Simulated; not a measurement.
# Ta (sc type): a relaxation

The task is a relaxation on Ta (sc type).

Computed with an electronic-structure code (DFT, PBEsol, PAW with the program's default frozen-core files, scalar-relativistic, unless a step's input says otherwise).

## 1. The structure to begin with

It takes space group Pm-3m (No. 221, cubic). Conventional cell: a = 2.674 Å, b = 2.674 Å, c = 2.674 Å, α = 90.00°, β = 90.00°, γ = 90.00°. Ta (site symmetry m-3m) has 6 Ta at 2.67 Å in its first shell of neighbours.

As a file:

```
CELL_PARAMETERS angstrom
2.67407 0.00000 0.00000
0.00000 2.67407 0.00000
0.00000 0.00000 2.67407
ATOMIC_POSITIONS crystal
Ta 0.00000 0.00000 0.00000
```

## 2. Input and run

Input file input.yaml:

```yaml
crystal:
  lattice:
    - [2.6740728146, 0.0, 0.0]
    - [0.0, 2.6740728146, 0.0]
    - [0.0, 0.0, 2.6740728146]
  atoms:
    - { symbol: Ta, position: [0.0, 0.0, 0.0] }
kpoints:
  mp_grid: { grid: [14, 14, 14] }
scf:
  occupations: { method: fermi_dirac, width: 0.05 }
  max_iter: 100
hamiltonian:
  xc: pbesol
  pseudopotentials: { kind: paw }
output:
  forces: true
  stress: true
relax:
  f_tol: 0.005
  max_steps: 40
  cell: {}
  max_displacement: 2.0
```

Launch:

```sh
> dft run input.yaml --threads 1 --pin off --max-ram 2048MiB --backend cpu --events-out ev --progress --plain --runs-dir out
```

What happens when this is run?

The program finished normally. Convergence says nothing about whether the input makes sense.

The suspect setting: relax.max_displacement is 2.0. What could go wrong: steps too long. It still converged here, which does not make the setting sound.

Run again and compare: delete relax.max_displacement (the default then holds).

Run times: of two timed runs behind this, the shorter took 7 s of wall time and the longer 7.1 s, on one thread of Arm Neoverse V1. The hosts were shared with other jobs. The program was a development build.
